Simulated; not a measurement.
MgPt:

```
CELL_PARAMETERS angstrom
3.20530 0.00000 0.00000
-1.60265 2.77587 0.00000
0.00000 0.00000 3.19730
ATOMIC_POSITIONS crystal
Mg 0.66667 0.33333 0.00000
Pt 0.00000 0.00000 0.50000
```

The cell was built by a generator and needn't be a form met in nature.

```yaml
Program: an electronic-structure code
Task: single point
Functional: PBE
Potentials_or_basis: all-electron LAPW, scalar-relativistic
Cutoff: 292 eV (chosen from the basis error)
Basis_error_allowed: 0.001 eV/atom
k_mesh: 10 × 10 × 8
Occupations: fermi-dirac, width 0.05 eV
Spin: no spin polarisation
```

On this cell: pressure 37.9 GPa; largest force under 0.003 eV/Å; band gap on the k mesh none (metal or under the smearing width).

The same run follows on a disturbed copy (atoms moved at random, drawn with an rms of 0.05 Å):

```
CELL_PARAMETERS angstrom
3.20530 0.00000 0.00000
-1.60265 2.77587 0.00000
0.00000 0.00000 3.19730
ATOMIC_POSITIONS crystal
Mg 0.67344 0.34973 0.99119
Pt 0.00572 0.00495 0.48901
```

What changes?

The energy (extrapolated to zero smearing) moves by +3.2 meV/atom; pressure 38.0 GPa; largest force 0.363 eV/Å; band gap on the k mesh none (metal or under the smearing width).

Forces in eV/Å, atoms in the order of the input:
```
Mg   0.134 -0.319 -0.110
Pt  -0.134  0.319  0.110
```

Stress tensor (GPa, compression positive):
```
30.64  1.12 -0.02
 1.12 35.36  0.04
-0.02  0.04 48.04
```

Caveats: the pressure on the cell as given is tens of GPa (some runs).

Timing: of two timed runs behind this (PBE single point; inputs of 2 atoms), the shorter took 35 s of wall time and the longer 3.5 min, on one thread of Arm Neoverse V2. Launch command: `dft run input.yaml --threads 1 --pin off --max-ram 3072MiB --backend cpu --events-out ev --progress --plain --runs-dir out`. The hosts were shared, and the program was a development build.
